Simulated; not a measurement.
All numbers below come from DFT PBE, scalar-relativistic, plane waves, PAW. Cutoff 420 eV, Γ-centred meshes of about 0.25 Å⁻¹ or finer for metals and 0.3 Å⁻¹ for insulators (2π included), Gaussian smearing. No spin polarisation.

Relaxed structures of Ga2SnO, with energies over the first row. Coordination counts Ga or Sn atoms around O (for each partner element, those within 1.25 times its shortest distance or 1.15 times the sum of covalent radii, where it is the nearest in units of that sum or under 1.3).

| # | form | sites | V (Å³/atom) | coordination | ΔE (meV/atom) |
| --- | --- | --- | --- | --- | --- |
| 1 | I4/mcm | Ga 8h; Sn 4c; O 4b | 19.8 | O 4 | 0 |
| 2 | P4/nmm | Ga 2c, 2c; Sn 2c; O 2b | 19.5 | O 4 | 24 |
| 3 | Pmm2 | Ga 1b, 1a; Sn 1c; O 1d | 19.8 | O 4 | 108 |
| 4 | I4/mcm | Ga 8h; Sn 4a; O 4b | 19.4 | O 4 | 144 |
| 5 | P4/mmm | Ga 2g; Sn 1d; O 1a | 22.9 | O 2 | 216 |

A further structure, relaxed alike:

```yaml
crystal:
  lattice:
    - [3.08637, 0.00000, 0.00000]
    - [0.00000, 3.08637, 0.00000]
    - [0.00000, 0.00000, 8.21232]
  atoms:
    - { symbol: Ga, position: [0.50000, 0.00000, 0.66792] }
    - { symbol: Ga, position: [0.00000, 0.50000, 0.33208] }
    - { symbol: Sn, position: [0.00000, 0.00000, 0.00000] }
    - { symbol: O, position: [0.50000, 0.50000, 0.50000] }
```

Problem. Where does it fall in the ranking, and at what energy?

Solution. It falls between rows 2 and 3, 90 meV/atom above row 1, with space group P-4m2 (No. 115) and 19.6 Å³/atom. Counting Ga or Sn atoms around O, this cell and row 1 both have O 4. Ga is surrounded by 2 O at 2.07 Å, 4 Ga at 3.09 Å and 2 Sn at 3.13 Å; Sn is surrounded by 4 Sn at 3.09 Å and 4 Ga at 3.13 Å; around O lie 4 Ga at 2.07 Å.

For metals, differences of a few meV/atom aren't resolved. With atoms moved at random, row 1 came back. Row 2, row 3, row 4, row 5 and the further cell had no clear such test and can be saddle points.

Wall time of the runs, where recorded: PBE cell relaxation (6 runs, 4 to 8 atoms), 53 s to 4.7 min each on one thread; PBE phonon run, 26 min on 3 threads. They ran on Intel Xeon 6975P-C (Granite Rapids). Launch command of the longest: `dft run input.yaml --threads 3 --pin off --max-ram 7680MiB --backend cpu --events-out ev --progress --plain --runs-dir out`. This isn't a like-for-like benchmark. The hosts were shared, so the times are rough. The program was a development build.
